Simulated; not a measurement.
# Band table of BaAlGe

```
Ba Al Ge
1.0
     4.38431    0.00000    0.00000
    -2.19216    3.79693    0.00000
     0.00000    0.00000    5.17127
Ba Al Ge
1 1 1
Direct
  0.00000 0.00000 0.00000
  0.66667 0.33333 0.50000
  0.33333 0.66667 0.50000
```

The cell comes from a relaxation on PAW files under the same functional, begun from a database entry that needn't be the ground state.

Level of theory: DFT with PBE, non-relativistic, in the program; a Γ-centred 10×10×7 k mesh, Fermi–Dirac smearing of 0.05 eV, no spin polarisation. LAPW: all electrons, basis error target 0.5 meV/atom.

This run: no relativity.

Path points, in fractions of the reciprocal vectors: Γ (0.000, 0.000, 0.000), M (0.500, 0.000, 0.000), K (0.333, 0.333, 0.000), A (0.000, 0.000, 0.500), L (0.500, 0.000, 0.500), H (0.333, 0.333, 0.500). Levels in eV from the Fermi level; bands 19 to 35, counted from the lowest band of the run. The gap is zero, the pressure 0.10 GPa.

```
# k(1/Å) point b19 b20 b21 b22 b23 b24 b25 b26 b27 b28 b29 b30 b31 b32 b33 b34 b35
0.000 Γ -24.95 -24.95 -24.92 -24.92 -24.92 -12.90 -12.57 -12.57 -9.48 -1.31 -1.14 -1.14 -0.28 0.35 2.62 2.62 3.58
0.207 - -24.95 -24.95 -24.92 -24.92 -24.92 -12.89 -12.67 -12.59 -9.32 -2.32 -1.38 -1.25 0.04 1.23 2.35 2.73 3.33
0.414 - -24.95 -24.95 -24.92 -24.92 -24.92 -12.88 -12.85 -12.63 -8.88 -3.77 -1.53 -1.51 0.07 1.62 2.35 2.92 2.96
0.621 - -24.94 -24.94 -24.92 -24.92 -24.92 -13.07 -12.80 -12.67 -8.31 -4.97 -1.74 -1.65 -0.34 1.57 2.36 2.67 3.01
0.827 M -24.94 -24.94 -24.92 -24.92 -24.92 -13.15 -12.79 -12.69 -7.98 -5.51 -1.83 -1.69 -0.53 1.29 2.40 2.57 3.74
0.947 - -24.94 -24.94 -24.92 -24.92 -24.92 -13.13 -12.78 -12.72 -7.95 -5.47 -2.25 -1.65 -0.10 0.91 2.61 3.04 3.42
1.066 - -24.95 -24.94 -24.92 -24.92 -24.92 -13.10 -12.79 -12.78 -7.88 -5.37 -2.92 -1.52 0.32 0.62 2.87 3.15 3.88
1.186 - -24.95 -24.94 -24.92 -24.92 -24.92 -13.04 -12.88 -12.77 -7.80 -5.27 -3.45 -1.34 -0.18 1.34 2.43 3.31 4.74
1.305 K -24.95 -24.94 -24.92 -24.92 -24.92 -12.98 -12.96 -12.77 -7.75 -5.24 -3.64 -1.23 -0.40 1.75 2.24 3.13 5.23
1.544 - -24.95 -24.94 -24.92 -24.92 -24.92 -13.04 -12.81 -12.79 -8.04 -5.01 -3.11 -1.47 0.28 1.30 1.78 3.74 4.56
1.783 - -24.95 -24.94 -24.92 -24.92 -24.92 -12.92 -12.83 -12.68 -8.71 -4.04 -2.13 -1.54 0.65 1.55 1.67 2.78 3.64
2.022 - -24.95 -24.95 -24.92 -24.92 -24.92 -12.88 -12.69 -12.60 -9.26 -2.53 -1.40 -1.35 0.12 1.45 2.20 2.79 2.99
2.261 Γ -24.95 -24.95 -24.92 -24.92 -24.92 -12.90 -12.57 -12.57 -9.48 -1.31 -1.14 -1.14 -0.28 0.35 2.62 2.62 3.58
2.412 - -24.95 -24.95 -24.92 -24.92 -24.92 -12.95 -12.57 -12.57 -9.38 -1.75 -1.10 -1.10 0.07 0.50 2.25 2.25 3.27
2.564 - -24.95 -24.95 -24.92 -24.92 -24.92 -13.07 -12.57 -12.57 -9.13 -2.42 -1.01 -1.01 0.39 1.04 1.78 1.78 2.71
2.716 - -24.95 -24.95 -24.92 -24.92 -24.92 -13.17 -12.56 -12.56 -8.87 -2.94 -0.91 -0.91 0.59 1.49 1.49 1.72 2.25
2.868 A -24.95 -24.95 -24.92 -24.92 -24.92 -13.21 -12.56 -12.56 -8.76 -3.13 -0.86 -0.86 0.68 1.41 1.41 2.07 2.07
3.075 - -24.95 -24.95 -24.92 -24.92 -24.91 -13.17 -12.64 -12.58 -8.71 -2.90 -2.07 -1.22 0.98 1.25 2.00 2.30 2.31
3.282 - -24.95 -24.95 -24.92 -24.92 -24.91 -13.07 -12.83 -12.62 -8.56 -3.59 -2.32 -1.79 0.36 0.95 2.76 2.96 3.19
3.489 - -24.95 -24.94 -24.92 -24.92 -24.90 -13.00 -12.97 -12.66 -8.35 -4.72 -2.18 -1.65 -0.23 0.98 3.16 3.93 4.22
3.695 L -24.95 -24.94 -24.92 -24.92 -24.90 -13.07 -12.92 -12.67 -8.23 -5.16 -2.31 -1.31 -0.45 1.01 3.18 3.94 4.77
3.815 - -24.95 -24.94 -24.92 -24.92 -24.90 -13.06 -12.92 -12.70 -8.21 -5.21 -2.42 -1.25 -0.43 1.30 3.21 3.96 4.59
3.934 - -24.95 -24.94 -24.92 -24.92 -24.90 -13.03 -12.91 -12.76 -8.14 -5.36 -2.64 -1.11 -0.37 2.01 3.27 4.02 4.23
4.054 - -24.95 -24.95 -24.92 -24.92 -24.90 -12.98 -12.90 -12.84 -8.06 -5.53 -2.79 -0.99 -0.28 2.82 3.25 4.05 4.08
4.173 H -24.95 -24.95 -24.92 -24.92 -24.90 -12.92 -12.92 -12.89 -8.02 -5.62 -2.85 -0.95 -0.22 3.18 3.18 4.13 4.21
4.412 - -24.95 -24.95 -24.92 -24.92 -24.90 -12.98 -12.93 -12.78 -8.19 -5.18 -2.66 -1.25 -0.26 2.53 3.33 3.63 3.66
4.651 - -24.95 -24.95 -24.92 -24.92 -24.91 -13.04 -12.86 -12.66 -8.49 -3.98 -2.13 -2.08 0.18 1.70 2.70 2.73 3.35
4.890 - -24.95 -24.95 -24.92 -24.92 -24.91 -13.16 -12.66 -12.59 -8.69 -2.83 -2.31 -1.35 1.10 1.15 1.89 2.27 2.46
5.129 A -24.95 -24.95 -24.92 -24.92 -24.92 -13.21 -12.56 -12.56 -8.76 -3.13 -0.86 -0.86 0.68 1.41 1.41 2.07 2.07
```

Cost: the run behind this (3 atoms in its input) needed 61 s (wall time) on one thread of Intel Xeon Platinum 8581C (Emerald Rapids), with a peak memory of 0.51 GiB. Command: `dft run input.yaml --threads 1 --pin off --max-ram 3072MiB --backend cpu --events-out ev --progress --plain --runs-dir out`. The host was shared, so the time is rough. The program was a development build.
